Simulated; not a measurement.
Geometry optimisation: input, command and trajectory.

```yaml
crystal:
  lattice:
    - [3.6703100207, 0.0, 0.0]
    - [0.0, 3.6703100207, 0.0]
    - [0.0, 0.0, 3.6703100207]
  atoms:
    - { symbol: B, position: [0.0, 0.0, 0.0] }
    - { symbol: Pd, position: [0.0, 0.5, 0.5] }
    - { symbol: Pd, position: [0.5, 0.0, 0.5] }
    - { symbol: Pd, position: [0.5, 0.5, 0.0] }
basis:
  ecutwfc: 420
kpoints:
  mp_grid: { grid: [6, 6, 6] }
hamiltonian:
  xc: pbe
scf:
  occupations: { method: gaussian, width: 0.1 }
  lower_state_search: "off"
output:
  forces: true
  stress: true
  eigenvalues: true
relax:
  adjacent_minimum: "off"
  f_tol: 0.04
  max_steps: 70
  cell: { stress_tol: 0.4 }
```

```bash
dft run input.yaml --threads 1 --pin off --max-ram 2560MiB --backend cpu --events-out ev --progress --plain --runs-dir out
```

Level of theory: DFT PBE, scalar-relativistic, plane waves, PAW.

Of 5 frames 5 are shown, positions in Å and forces in eV/Å; the SCF threshold varies from step to step. Steps run on the plane waves of an earlier cell, with a Pulay correction in the pressure. The basis is chosen afresh for the last frame, the zero of the energies, and at times for earlier ones too; energy and pressure step there, also at an unchanged geometry.

```xyz
4
Lattice="3.6703 0.0000 0.0000 0.0000 3.6703 0.0000 0.0000 0.0000 3.6703" Properties=species:S:1:pos:R:3:forces:R:3 pbc="T T T" step=1 free_energy_over_end_meV_per_atom=54.91 pressure_GPa=18.41
B     0.0000    0.0000    0.0000    0.0000    0.0000    0.0000
Pd    0.0000    1.8352    1.8352    0.0000    0.0000    0.0000
Pd    1.8352    0.0000    1.8352    0.0000    0.0000    0.0000
Pd    1.8352    1.8352    0.0000    0.0000    0.0000    0.0000
4
Lattice="3.8096 0.0000 0.0000 0.0000 3.8096 0.0000 0.0000 0.0000 3.8096" Properties=species:S:1:pos:R:3:forces:R:3 pbc="T T T" step=2 free_energy_over_end_meV_per_atom=7.86 pressure_GPa=-5.16
B     0.0000    0.0000    0.0000    0.0000    0.0000    0.0000
Pd    0.0000    1.9048    1.9048    0.0000    0.0000    0.0000
Pd    1.9048    0.0000    1.9048    0.0000    0.0000    0.0000
Pd    1.9048    1.9048    0.0000    0.0000    0.0000    0.0000
4
Lattice="3.7773 0.0000 0.0000 0.0000 3.7773 0.0000 0.0000 0.0000 3.7773" Properties=species:S:1:pos:R:3:forces:R:3 pbc="T T T" step=3 free_energy_over_end_meV_per_atom=0.89 pressure_GPa=-0.93
B     0.0000    0.0000    0.0000    0.0000    0.0000    0.0000
Pd    0.0000    1.8886    1.8886    0.0000    0.0000    0.0000
Pd    1.8886    0.0000    1.8886    0.0000    0.0000    0.0000
Pd    1.8886    1.8886    0.0000    0.0000    0.0000    0.0000
4
Lattice="3.7709 0.0000 0.0000 0.0000 3.7709 0.0000 0.0000 0.0000 3.7709" Properties=species:S:1:pos:R:3:forces:R:3 pbc="T T T" step=4 free_energy_over_end_meV_per_atom=0.64 pressure_GPa=-0.02
B     0.0000    0.0000    0.0000    0.0000    0.0000    0.0000
Pd    0.0000    1.8855    1.8855    0.0000    0.0000    0.0000
Pd    1.8855    0.0000    1.8855    0.0000    0.0000    0.0000
Pd    1.8855    1.8855    0.0000    0.0000    0.0000    0.0000
4
Lattice="3.7709 0.0000 0.0000 0.0000 3.7709 0.0000 0.0000 0.0000 3.7709" Properties=species:S:1:pos:R:3:forces:R:3 pbc="T T T" step=5 free_energy_over_end_meV_per_atom=0.00 pressure_GPa=-0.04
B     0.0000    0.0000    0.0000    0.0000    0.0000    0.0000
Pd    0.0000    1.8855    1.8855    0.0000    0.0000    0.0000
Pd    1.8855    0.0000    1.8855    0.0000    0.0000    0.0000
Pd    1.8855    1.8855    0.0000    0.0000    0.0000    0.0000
```

The start puts this composition into another compound's structure type, which needn't suit it. At the end the space group is Pm-3m (tolerance 0.05 Å).

The run took 9.6 s on 1 thread of Arm Neoverse V2, with other jobs on the host, peak memory 0.32 GiB.

The k mesh is coarse.